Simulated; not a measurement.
Computed with an electronic-structure code, DFT PBE, scalar-relativistic, plane waves, PAW. Settings: cutoff 420 eV, Γ-centred meshes spaced at most about 0.3 Å⁻¹, and about 0.25 Å⁻¹ or finer for metals (2π included), Gaussian smearing. No spin polarisation.

Temperature and zero-point effects are left out.

Compare these two cells of Sn₂TeO₃, each relaxed at this level.

A.

```
CELL_PARAMETERS angstrom
-1.73540 2.04969 9.38981
1.73540 -2.04969 9.38981
1.73540 2.04969 -9.38981
ATOMIC_POSITIONS crystal
Sn 0.18682 0.68682 0.50000
Sn 0.81318 0.31318 0.50000
Te 0.50000 0.00000 0.50000
O 0.00000 0.00000 0.00000
O 0.74120 0.74120 0.00000
O 0.25880 0.25880 0.00000
```

B.

```
CELL_PARAMETERS angstrom
3.37134 0.00000 0.00000
0.00000 3.37134 0.00000
0.00000 0.00000 9.63137
ATOMIC_POSITIONS crystal
Sn 0.50000 0.00000 0.64414
Sn 0.00000 0.50000 0.35586
Te 0.50000 0.50000 0.00000
O 0.50000 0.00000 0.41962
O 0.00000 0.50000 0.58038
O 0.00000 0.00000 0.00000
```

Problem. Which would you expect to be lower, and how large is the difference?

Solution. A is lower, by 135 meV/atom. A has space group Immm (No. 71), 22.3 Å³/atom and no gap on its mesh; B has space group P-4m2 (No. 115), 18.2 Å³/atom and no gap. Counting O or Te atoms around Sn (for each partner element, those within 1.25 times its shortest distance or 1.15 times the sum of covalent radii, where it is the nearest in units of that sum or under 1.3; a plus sign parts groups by distance over the sum of covalent radii), A has Sn 4 and B has Sn 1+4. In A, around Sn lie 4 O at 2.20–2.29 Å; around Te lie 2 O at 2.05 Å; O on a site of symmetry mmm has 2 Te at 2.05 Å; 1 more site not described. In B, around Sn lie 1 O at 2.16 Å and 4 O at 2.46 Å; Te is surrounded by 4 O at 2.38 Å; O on a site of symmetry 2mm has 1 Sn at 2.16 Å, 4 Sn at 2.46 Å and 4 O at 2.84 Å; 1 more site not described. Both come from invented guesses. The lowest form computed isn't among them: it has space group P3m1 (No. 156), 21.1 Å³/atom and lies 81 meV/atom below the best shown.

Weakly bound directions are ill-defined at this level, which has no dispersion term (Immm, P-4m2), and this can change margins and order among such cells. Spin–orbit coupling, which can matter for Te, is left out. The zero gap of Immm may come from the functional, which often closes small gaps. Cells relaxed within their symmetry can be saddle points. Some types were kept out of the candidates beforehand, so the set may lack a known form.
